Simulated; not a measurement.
LuAs (zincblende), relaxed with r2SCAN in a plane-wave code. It is cubic, F-43m (No. 216); a = 6.311 Å in the conventional setting, 31.42 Å³ an atom. Around Lu lie 4 As at 2.73 Å; around As lie 4 Lu at 2.73 Å.

The axes x, y and z are those of this cell:
```
Lu As
1.0
     0.00000    3.15538    3.15538
     3.15538    0.00000    3.15538
     3.15538    3.15538    0.00000
Lu As
1 1
Direct
  0.00000 0.00000 0.00000
  0.25000 0.25000 0.25000
```

Unstrained: PBE gives a direct gap of 1.648 eV at X. With r2SCAN the gap is 1.982 eV and direct, at X. The HSE06 gap is direct at X: 2.373 eV. Meshes: PBE 8×8×8, r2SCAN 8×8×8, HSE06 6×6×6. Strains are changes of length per length. After each strain the atoms were relaxed again with r2SCAN within the symmetry that the strain leaves, so tilts or polar shifts that break it weren't tested; points keep the names that they have in the unstrained zone. Simulation only: spin-unpolarised, and no claim that this is the phase found in nature.

Question: Estimate what epitaxial -0.81 % in the plane normal to [111], free normal strain +0.95 % does to the gap.

Answer: PBE: the gap goes from 1.648 to 1.602 eV (-0.046 eV). r2SCAN: the gap goes from 1.982 to 1.936 eV (-0.046 eV). The r2SCAN energy rises by 0.9 meV an atom.

Spin-orbit coupling is left out.

The meshes of the hybrids are coarse, so their gaps aren't converged to the digits shown.

Run times: 8 timed runs behind this (inputs of 2 atoms) took 9.6 s to 4 min of wall time each (median 24 s), on 2 to 4 threads of Arm Neoverse N1 (where recorded). Of these: PBE band structure, 9.6 s on 2 threads; PBE relaxation, 22 s on 2 threads; r2SCAN single point (2 runs), 20 to 27 s each on 2 to 4 threads; HSE06 single point, 4 min on 2 threads. This isn't a like-for-like benchmark. Some hosts were shared with other jobs. The program was a development build.
